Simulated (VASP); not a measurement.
## From an unnamed-code input to VASP: BaF$_{2}$ (strained fluorite)

Unnamed-code input

```yaml
crystal:
  lattice:
    - [0.0, 3.097163772, 3.097163772]
    - [3.0042488588, 0.0, 3.097163772]
    - [3.0042488588, 3.097163772, 0.0]
  atoms:
    - { symbol: Ba, position: [0.0, 0.0, 0.0] }
    - { symbol: F, position: [0.25, 0.25, 0.25] }
    - { symbol: F, position: [0.75, 0.75, 0.75] }
kpoints:
  mp_grid: { grid: [8, 8, 8] }
  band_path:
    path:
      - [0.0, 0.0, 0.0]
      - [0.5, 0.0, 0.5]
      - [0.625, 0.25, 0.625]
      - [0.375, 0.375, 0.75]
      - [0.5, 0.5, 0.5]
      - [0.5, 0.25, 0.75]
      - [0.0, 0.21875, -0.21875]
    npoints: 1
hamiltonian:
  xc: r2scan
scf:
  occupations: { method: fixed }
  n_extra_bands: 4
output:
  forces: true
  stress: true
  eigenvalues: true
```

Question: Which VASP files do the same job?

Answer: 

INCAR

```
METAGGA = R2SCAN
IBRION = -1
LCHARG = .FALSE.
PREC = Accurate
ENCUT = 520
LREAL = .FALSE.
LASPH = .TRUE.
LWAVE = .FALSE.
EDIFF = 1E-7
ISMEAR = 0
NSW = 0
ISIF = 2
ALGO = Normal
NBANDS = 19
SIGMA = 0.01
NELM = 120
```

KPOINTS

```
KPOINTS created by Atomic Simulation Environment
0
Gamma
8 8 8
0 0 0
```

KPOINTS_OPT

```
special points
7
Reciprocal
0.0000000000 0.0000000000 0.0000000000 1
0.5000000000 0.0000000000 0.5000000000 1
0.6250000000 0.2500000000 0.6250000000 1
0.3750000000 0.3750000000 0.7500000000 1
0.5000000000 0.5000000000 0.5000000000 1
0.5000000000 0.2500000000 0.7500000000 1
0.0000000000 0.2187500000 -0.2187500000 1
```

POSCAR

```
Ba F
 1.0000000000000000
     0.0000000000000000    3.0971637720000000    3.0971637720000000
     3.0042488588000000    0.0000000000000000    3.0971637720000000
     3.0042488588000000    3.0971637720000000    0.0000000000000000
 Ba  F
   1   2
Cartesian
  0.0000000000000000  0.0000000000000000  0.0000000000000000
  1.5021244293999998  1.5485818860000000  1.5485818860000000
  4.5063732881999998  4.6457456580000009  4.6457456580000001
```

VASP ran with the recommended PBE PAW datasets (24 valence electrons in the cell). Other inputs would serve too.

```
                           unnamed     VASP
gap between bands v and c  7.50 eV  7.42 eV
         least direct gap  7.59 eV  7.49 eV
                 pressure  2.0 GPa  3.1 GPa
```

Each program uses its own PAW datasets. VASP's cell holds 24 valence electrons and the unnamed code's 24. The unnamed code's stress includes a Pulay correction; VASP's doesn't.

The r2SCAN single point behind this (3 atoms in its input) needed 2.7 min of wall time on one MPI rank of Intel Xeon Platinum 8488C. Command: `mpirun -np 1 vasp_std`. The host was shared, so the time is rough.
